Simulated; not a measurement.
Elements on the sites of an ideal bcc lattice, at a guessed lattice constant:

```xyz
16
Lattice="6.2828 0.0000 0.0000 0.0000 6.2828 0.0000 0.0000 0.0000 6.2828" Properties=species:S:1:pos:R:3 pbc="T T T"
Cu    0.0000    3.1414    0.0000
Cu    1.5707    1.5707    1.5707
Cu    3.1414    3.1414    0.0000
Cu    4.7121    1.5707    1.5707
Cu    1.5707    1.5707    4.7121
Cu    4.7121    4.7121    1.5707
Cu    1.5707    4.7121    4.7121
Cu    4.7121    4.7121    4.7121
Ga    0.0000    0.0000    0.0000
Ga    3.1414    0.0000    0.0000
Ga    0.0000    0.0000    3.1414
Ga    3.1414    0.0000    3.1414
Ga    0.0000    3.1414    3.1414
Ga    1.5707    4.7121    1.5707
Ga    3.1414    3.1414    3.1414
Ga    4.7121    1.5707    4.7121
```

Cell and atoms were relaxed without symmetry on coarser meshes and computed once more. Theory: DFT PBE, scalar-relativistic, plane waves, PAW.

Cutoff 420 eV; k points 5×6×5 on the computed 16-atom cell (Γ-centred); Gaussian smearing, width 0.10 eV; no spin polarisation.

The relaxation ran on 2×2×2 (shifted) and then 3×4×4 k points with a smearing of 0.1 eV, from sites shaken by 0.02 Å.

**Question.** What does the relaxation give?

**Answer.** A volume of 14.25 Å³/atom and no gap on the mesh. It lies 0.01 eV/atom below the elements' standard states (static lattices, no corrections for gases). The atoms leave their sites by 0.41 Å (root mean square) and 0.67 Å at most, and the cell stretches by up to 11.6 % at fixed volume, so the lattice hasn't survived.

```
Cu Ga
1.0
     6.33053   -0.00992   -0.32542
    -0.00526    5.46515   -0.07460
    -0.30817   -0.05875    6.60574
Cu Ga
8 8
Direct
  0.04160 0.49326 0.94931
  0.21373 0.23217 0.27613
  0.45228 0.49673 0.04834
  0.79781 0.26183 0.22631
  0.29329 0.24650 0.71573
  0.78941 0.74520 0.18681
  0.29773 0.74110 0.72917
  0.70860 0.76009 0.78834
  0.02947 0.00623 0.94908
  0.47131 0.99578 0.04140
  0.97632 0.99054 0.52104
  0.53228 0.00016 0.47938
  0.97779 0.49252 0.55167
  0.19579 0.72289 0.26192
  0.54009 0.50254 0.45033
  0.69655 0.29268 0.82404
```

The final mesh leaves forces up to 0.07 eV/Å and stresses up to 0.7 GPa: the relaxation ran on a coarser mesh, so the cell's shape, its bonds and its energy belong partly to that mesh.

Cost: 2 runs of about 24 core-minutes in all (earlier runs that led there not counted), on Intel Xeon Processor @ 2.50GHz (Skylake/Cascade Lake) (shared hosts).